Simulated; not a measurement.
Input

```yaml
crystal:
  lattice:
    - [5.2854715086, -2.3584012907, 0.0]
    - [5.2854715086, 2.3584012907, 0.0]
    - [0.0, 0.0, 8.970200765]
  atoms:
    - { symbol: Br, position: [0.8766694324, 0.1233305676, 0.114394707] }
    - { symbol: Br, position: [0.6233305676, 0.3766694324, 0.614394707] }
    - { symbol: Br, position: [0.1233305676, 0.8766694324, 0.885605293] }
    - { symbol: Br, position: [0.3766694324, 0.6233305676, 0.385605293] }
hamiltonian:
  xc: revpbe
  pseudopotentials:
    kind: paw
    paw:
      Br: "pseudopotentials/Br.paw"
basis:
  ecutwfc: 420
  fft_grid_basis: typed
kpoints:
  mp_grid: { grid: [4, 4, 2], shift: [0, 0, 0] }
magnetization:
  spin_polarized: false
scf:
  occupations: { method: fermi_dirac, width: 0.1 }
```

Terminal output

```
Engine: dft, x86_64-unknown-linux-gnu
Pseudopotentials: kind: paw
Pseudopotential: Br, paw, valence charge 7, recommended cutoff 420 eV (normal) 
Functional definition: revPBE
  parameter kappa = 1.245
  parameter beta = 0.06672455060314922
  exchange = pbe_x(kappa = kappa, mu = beta*pi^2/3)
  correlation = pbe_c(beta = beta)
Crystal: 4 atoms, lattice volume = 223.632 Å³
Basis set: ecut = 420 eV, 4343 PW (Γ)
Bands: 18, of which v1, the nominal top of the filled ones, is band 14 counted from 1 (13 counted from 0)
Symmetry: 8 space group operations
Space group: Cmce (ITA 64), of the structure as read, at distance tolerance 6.1e-5 Å
k-points: 14 of 32
Non-local potential: Br, projectors of the file, l = 0: 2, l = 1: 2, l = 2: 2
PAW form: soft (Blöchl's): semilocal exchange-correlation on the pseudo side does not see the compensation charge
PAW frozen core: Br, regenerated for the run's functional, and the local potential with it (the file was generated under x = pbe(κ = 0.804, μ = 0.2195149727645171), c = pbe(β = 0.06672455060314922))
PAW one-centre angular grid: Br, 110 points (default); XC on 64 Gauss nodes
Initial density: superposition of atomic densities (neutral atoms: chi_scale 0, normalization atom), corrected by the library's trained network
Initial wavefunctions: pseudopotential atomic-orbital guess
Functional: x = revpbe(κ = 1.245, μ = 0.2195149727645171), c = pbe(β = 0.06672455060314922)
SCF iter   1: F=—  HF=-11150.837816 eV  |F-HF|=—  |Δ(HF+E_count)|=         —  Δρ=1.33e-3  dr2=4.23e-3  ethr=1.77e-3  ⟨swp⟩=6.6  Hψ=1524  notcnv=0
SCF iter   2: F=—  HF=-11150.839546 eV  |F-HF|=—  |Δ(HF+E_count)|=   1.73e-3  Δρ=7.15e-4  dr2=1.18e-3  ethr=1.51e-5  ⟨swp⟩=2.6  Hψ=590  notcnv=0
SCF iter   3: F=—  HF=-11150.840128 eV  |F-HF|=—  |Δ(HF+E_count)|=   5.82e-4  Δρ=1.40e-4  dr2=6.31e-5  ethr=4.21e-6  ⟨swp⟩=2.1  Hψ=388  notcnv=0
SCF iter   4: F=—  HF=-11150.840113 eV  |F-HF|=—  |Δ(HF+E_count)|=   1.44e-5  Δρ=3.50e-5  dr2=4.16e-6  ethr=2.25e-7  ⟨swp⟩=2.0  Hψ=397  notcnv=0
SCF iter   5: F=—  HF=-11150.840110 eV  |F-HF|=—  |Δ(HF+E_count)|=   3.70e-6  Δρ=1.23e-5  dr2=3.87e-7  ethr=1.48e-8  ⟨swp⟩=2.0  Hψ=413  notcnv=0
SCF iter   6: F=-11150.840109 eV  HF=-11150.840109 eV  |F-HF|=1.12e-8  |Δ(HF+E_count)|=   6.48e-7  Δρ=3.14e-6  dr2=1.96e-8  ethr=3.57e-10  ⟨swp⟩=3.0  Hψ=700  notcnv=0
SCF 1 converged in 6 iterations: F = -11150.840109 eV  dr2 = 1.96e-8
SCF converged after 6 iterations
Free energy (F): -11150.840109 eV
Harris-Foulkes:  -11150.840109 eV  (|F-HF|=1.12e-8)
Internal energy: -11150.839781 eV  (E = F + TS)
E sigma→0 (E₀):  -11150.839945 eV
Entropy (-TS):   -0.000328 eV (-0.082 meV/atom)
Fermi energy:    -0.902994 eV
--- Per-component energies (eV) ---
  E_band       = -198.225268
  E_kinetic    = 525.040275
  E_local      = -1439.095117  (includes V_loc(G=0)·N_el)
  E_nonlocal   = 278.914302
  E_hartree    = 444.134347
  E_xc         = -1052.865895
  E_vxc        = -404.470756  (∫ρ·V_xc dr)
  E_paw        = -9003.824358  (= ΣΔE_a)
  E_vpaw       = -46.882573  (= ΣTr[D̂ρ^β])
  E_aug_tail   = 0.000000  (compensation charges beyond the density's cutoff)
  E_ewald      = -902.972751
  E_core_change = -0.170584  (= ΣΔE_core)
  E_smearing   = -0.000328  (= −TS)
  E_closure    = -0.000000  (closes the sum)
  Σ components = -11150.840109   (vs F -11150.840109, Δ=0.00e0)
```

The run behind this (4 atoms in its input) took 0.55 s on 4 threads (processor not recorded). The program was a development build.
